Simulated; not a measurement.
The calculation used DFT PBE, scalar-relativistic, plane waves, PAW. Settings: cutoff 420 eV, Γ-centred meshes spaced at most about 0.3 Å⁻¹, and about 0.25 Å⁻¹ or finer for metals (2π included), Gaussian smearing. No spin polarisation in the final relaxations.

These are static total energies at zero pressure.

Two forms of TaAgC were relaxed alike.

1.

```yaml
crystal:
  lattice:
    - [5.39632, 0.00000, 0.00000]
    - [0.00000, 3.00826, 0.00000]
    - [0.00000, 0.00000, 5.35507]
  atoms:
    - { symbol: Ta, position: [0.75000, 0.50000, 0.63118] }
    - { symbol: Ta, position: [0.25000, 0.50000, 0.36882] }
    - { symbol: Ag, position: [0.75000, 0.00000, 0.10565] }
    - { symbol: Ag, position: [0.25000, 0.00000, 0.89435] }
    - { symbol: C, position: [0.00000, 0.00000, 0.50000] }
    - { symbol: C, position: [0.50000, 0.00000, 0.50000] }
```

2.

```yaml
crystal:
  lattice:
    - [3.02293, 0.00000, 0.00000]
    - [0.00000, 3.02293, 0.00000]
    - [0.00000, 0.00000, 5.69987]
  atoms:
    - { symbol: Ta, position: [0.50000, 0.50000, 0.50000] }
    - { symbol: Ag, position: [0.50000, 0.50000, 0.00000] }
    - { symbol: C, position: [0.00000, 0.00000, 0.50000] }
```

**Question.** Which is lower in energy, and by how much?

**Answer.** Cell 1 is lower, by 0.34 eV/atom. Cell 1 has space group Pmma (No. 51), 14.5 Å³/atom and no gap on its mesh; cell 2 has space group P4/mmm (No. 123), 17.4 Å³/atom and no gap. Counting C atoms around Ag and Ta (those within 1.25 times the shortest such distance or 1.15 times the sum of covalent radii, 1.27 where that leaves under three; the shortest distance is added where it exceeds 1.18 times the sum of covalent radii), cell 1 has Ta 4, Ag 2 and cell 2 has Ta 4, Ag 8 from 3.6 Å. The denser one is the lower, and pressure would at first widen the difference. Even the lower one lies +0.05 eV/atom against the reference forms of the elements (uncorrected), so neither is stable at this level. Both come from invented guesses. A third cell relaxed alike, in P4/nmm, lies 6 meV/atom below the lower of the two.

Spin–orbit coupling, which can matter for Ta, is left out. Cells relaxed within their symmetry can be saddle points. The Pmma cell of TaAgC came from shaking the P4/mmm one.

Run times: 3 of the runs behind this (PBE cell relaxation; inputs of 3 to 6 atoms) took 40 to 93 s of wall time each, on one thread of Intel Xeon 6975P-C (Granite Rapids). Launch command: `dft run input.yaml --threads 1 --pin off --max-ram 2560MiB --backend cpu --events-out ev --progress --plain --runs-dir out`. The hosts were shared, so the times are rough. The program was a development build.
